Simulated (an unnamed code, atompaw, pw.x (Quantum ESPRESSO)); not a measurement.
# From atom to crystal: PAW (atompaw) potential for V

atompaw 4.2.0.5 input, output lines left out:

```
V 23
GGA-PBE scalarrelativistic loggrid 1500 logderivrange -2 5 176
4 4 3 0 0 0
4 1 0
3 2 3
0 0 0
c
c
c
v
c
c
v
v
2
3.00 2.55 2.05 2.25
y
0.15
n
y
0.45
n
y
0.5
n
custom rrkj gramschmidtortho besselshape
bessel
2.45
2.45
3.00
3.00
1.75
1.75
```

Atomic tests: cutoffs needed: 35 Ry and 50 Ry (the cutoffs (Ry, on a coarse ladder) from which the occupation-weighted sum of valence levels, in a spherical-Bessel basis at the reference potential, stays within 10 and 1 mRy of its value at 400 Ry); ghost test: no extra level below or beside the all-electron valence levels (s, p, d, f tested) (spherical-Bessel basis up to 400 Ry, 20 bohr box); lowest eigenvalue of the overlap operator: 0.48 (s channel).

Crystal test: bcc V in pw.x 7.5, no spin, 15³ k-points, Fermi–Dirac smearing 0.01 Ry, cutoffs 60/600 Ry. The reference is all-electron LAPW (unnamed code) with the same functional, mesh and smearing; V0 and B0 come from Birch–Murnaghan fits to the pressures at five volumes. Errors are pseudo minus all-electron; Δ is the rms difference of the E(V) curves that follow from these fits, minima aligned, over ±6 % about the mean V0. Mesh and smearing are coarse, so the numbers serve the comparison and aren't converged zero-temperature values; the lattice is a test structure that the element need not adopt.

All-electron: a0 = 3.000 Å (V0 = 13.50 Å³/atom), B0 = 179.4 GPa.

Problem. How far does the potential miss the all-electron equation of state?

Solution. mean pressure error (GPa): +1.61; a0 (Å): 3.008; a0 error (%): +0.27; B0 error (%): +3.3; Δ (meV/atom): 4.4. The largest radius (3.00 bohr) exceeds half the bond length (2.45 bohr), so the spheres overlap, which is one possible source of error among others.

```
V (Å³/atom)  P all-electron (GPa)  P pseudo (GPa)
     12.758                 11.27           13.56
     13.093                  5.78            7.67
     13.429                  0.92            2.48
     13.765                 -3.39           -2.12
     14.100                 -7.21           -6.17
```

Problem. At the middle volume, how do free energy and pressure move when the wave cutoff is lowered (ecutrho held at 600 Ry)?

Solution.

```tsv
cutoff (Ry)	shift of F (meV/atom)	shift of P (GPa)
27	+320.6	-26.68
36	+20.7	-0.02
48	+9.2	-0.49
```

The run at the middle volume (120 k-points, 8 iterations) took about 7.9 s on one core of a shared host (Intel(R) Xeon(R) 6975P-C, 192 threads, 378 GiB, load 80).
